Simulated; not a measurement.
**What a trial cell of LiGeN relaxes into**

Computed with an electronic-structure code, DFT PBE, scalar-relativistic, plane waves, PAW. Cutoff 420 eV, Gaussian smearing, Γ-centred meshes. Cell and atoms relax first on a coarse mesh, the cell is then made exact in the group found at 0.06 to 0.08 Å, and last on a converged mesh; the steps can't lower the symmetry of their start. No spin polarisation.

This trial cell of LiGeN was written down by chemical analogy (R3m, No. 160). Its size is a guess.

```
Li Ge N
1.0
     1.60000    0.92376    4.40000
    -1.60000    0.92376    4.40000
     0.00000   -1.84752    4.40000
Li Ge N
1 1 1
Direct
  0.00000 0.00000 0.00000
  0.48400 0.48400 0.48400
  0.75400 0.75400 0.75400
```

Energies over the elements count from the elements' standard structures at the same level (N₂ as a molecule), with no fitted energy shifts.

Question: Where does the relaxation end?

Answer: The symmetry stays R3m (No. 160). The volume per atom shrinks by 3.0 %, from 13.0 to 12.6 Å³. The shortest distance goes from 2.03 Å (Ge–N) to 2.01 Å (Ge–N). The ratio c/a of the conventional cell changes by a factor of 1.17. Conventional cell: a = 3.009 Å, c = 14.483 Å. Li is surrounded by 3 N at 2.17 Å; Ge is surrounded by 3 N at 2.01 Å; N has 3 Ge at 2.01 Å and 3 Li at 2.17 Å.

```cif
data_structure
_symmetry_space_group_name_H-M 'R3m:H'
_symmetry_Int_Tables_number 160
_cell_length_a 3.0093
_cell_length_b 3.0093
_cell_length_c 14.4829
_cell_angle_alpha 90.000
_cell_angle_beta 90.000
_cell_angle_gamma 120.000
_cell_volume 113.59
loop_
_atom_site_label
_atom_site_type_symbol
_atom_site_symmetry_multiplicity
_atom_site_Wyckoff_symbol
_atom_site_fract_x
_atom_site_fract_y
_atom_site_fract_z
_atom_site_occupancy
Li1 Li 3 a 0.00000 0.00000 0.00333 1
Ge1 Ge 3 a 0.33333 0.66667 0.17789 1
N1 N 3 a 0.00000 0.00000 0.24745 1
```

Question: How does it come out in energy, and is it a metal?

Answer: The energy over the elements is −0.268 eV/atom. The gap on the 12×12×12 mesh of the 3-atom cell is 1.55 eV.

The last run used Gaussian smearing of 0.02 eV. Kohn–Sham gaps at this level usually fall short of measured ones. A later test with randomly moved atoms led to a structure 24 meV/atom lower, so this end is a saddle point or a shallow minimum. Another cell of the same search, in P3m1, lies 24 meV/atom lower, so this cell isn't the stable form at this level.

Timing: 3 of the runs behind this (PBE cell relaxation; inputs of 3 atoms) took 8 to 53 s of wall time each, on one thread of Intel Xeon Platinum 8259CL (Skylake/Cascade Lake). Launch command: `dft run input.yaml --threads 1 --pin off --max-ram 2560MiB --backend cpu --events-out ev --progress --plain --runs-dir out`. The hosts were shared, and the program was a development build.
